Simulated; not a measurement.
Crystals of one type (P6_3/mmc): Bulk modulus and equilibrium volume per atom

Results calculated with an electronic-structure code, not measured. Energy against volume at fixed shape and fractional coordinates by the named method, from the given cell, third-order Birch-Murnaghan fit where the minimum lies in the range, no spin or spin-orbit, a sheet repeats along a, b.

Settings of every row: method r2SCAN; periodic directions 3; potentials PAW; wave cutoff 500 eV; k mesh 6x6x4.

Limits: cells from prototypes or lists of computed structures, which needn't be the stable phases (all rows); cells and atoms come from relaxations with r2SCAN.

Each row is one crystal in space group P6_3/mmc (No. 194) with 4 atoms in the cell and the same ratio of atoms; x is the equilibrium volume per atom, y the bulk modulus.

```csv
row,formula,smearing width (eV),equilibrium volume per atom (Å³),bulk modulus (GPa)
1,MgS,0,21.114,64.6
2,ZnSe,0,23.040,63.3
3,MgSe,0,24.575,53.3
4,CaSe,0,31.872,?
5,SnSe,0,33.714,40.4
6,CdTe,0.02,34.198,41.6
7,PbSe,0,36.003,39.6
8,SnTe,0,40.368,32.9
9,SrTe,0,46.369,26.9
10,BaTe,0,54.042,23.4
```

Question: what bulk modulus should CaSe (row 4) have?

Worked estimate. Within a structure type the bulk modulus often falls roughly as a power of the volume, so take logarithms of both. The shown rows have ln x = 3.050, 3.137, 3.202, 3.518, 3.532, 3.584, 3.698, 3.837, 3.990 and ln y = 4.168, 4.148, 3.976, 3.699, 3.728, 3.679, 3.493, 3.292, 3.153. The means are 3.505 and 3.704; the sums about them are S_xx = 0.8241 and S_xy = -0.9031, so the exponent is -1.1, and the standard deviation about the line is 4.9 %. Row 4 has ln x = 3.462, so ln y = 3.704 − 1.1 × (3.462 − 3.505) = 3.751 and y = 42.6 GPa.

The calculation gave 40.6 GPa. The line lies 2.0 GPa too high, within two standard deviations. The line sums up these rows, a set chosen because a line describes it; it is no law, within this structure type or beyond it.

Run times: 50 timed runs behind this (r2SCAN single point; inputs of 4 atoms) took 2.9 to 16 s of wall time each (median 6.4 s), on 2 threads of various Arm Neoverse processors. Launch command: `dft run input.yaml --threads 2 --pin off --max-ram 2764MiB --backend cpu --events-out ev --progress --plain --runs-dir out`. The hosts were shared, so the times are rough. The program was a development build.
